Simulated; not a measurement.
## A substitution in BaS

Computed with an electronic-structure code (plane waves, PAW, 420 eV cutoff): PBE with spin–orbit coupling, two-component spinors, Gaussian smearing of 0.05 eV.

BaS was relaxed to zero pressure in the rocksalt structure.

The structure is cubic, space group Fm-3m (No. 225). Conventional cell: a = 6.428 Å, b = 6.428 Å, c = 6.428 Å, α = 90.00°, β = 90.00°, γ = 90.00°. Ba (site symmetry m-3m) has 6 S at 3.21 Å as nearest neighbours. S (site symmetry m-3m) has 6 Ba at 3.21 Å as nearest neighbours. Neighbours are those within 15 % of a site's shortest distance, so a longer bond may be listed from one end only.

Results for BaS: a (Å) 6.428, V (Å³/atom) 33.20, shortest unlike bond (Å) 3.21, gap (eV) 2.19, B0 (GPa) 42.

Problem. All Ba is replaced by Th and the cell relaxed again in the same space group. What comes out?

Solution. ThS: a (Å) 5.712, V (Å³/atom) 23.30, shortest unlike bond (Å) 2.86, gap (eV) metal, B0 (GPa) 119.

The volume changes by −29.8 %, or −11.1 % in mean length, and the shortest unlike bond by -0.35 Å. The bulk modulus goes from 41.8 to 118.8 GPa. The anions take 2 electrons per metal atom. Ba has exactly as many valence electrons and a gap opens; Th has 4, and the spare electrons fill part of the metal's band, so it is a metal.

Gaps are (generalised) Kohn–Sham gaps. Semilocal functionals put them too low, often by a third to a half, so a small gap or a slight overlap here can be a sizeable gap in the solid.

All runs used the PAW datasets of the set soft_2.

Time and hardware: 12 of the runs behind this (inputs of 2 atoms) took 1.9 to 16 s of wall time each (median 3 s), on 4 threads of Arm Neoverse V1 or Arm Neoverse V2. Launch command of the longest: `dft run input.yaml --threads 4 --pin off --max-ram 8192MiB --backend cpu --events-out ev --progress --plain --runs-dir out`. The hosts were shared, so the times are rough. The program was a development build.
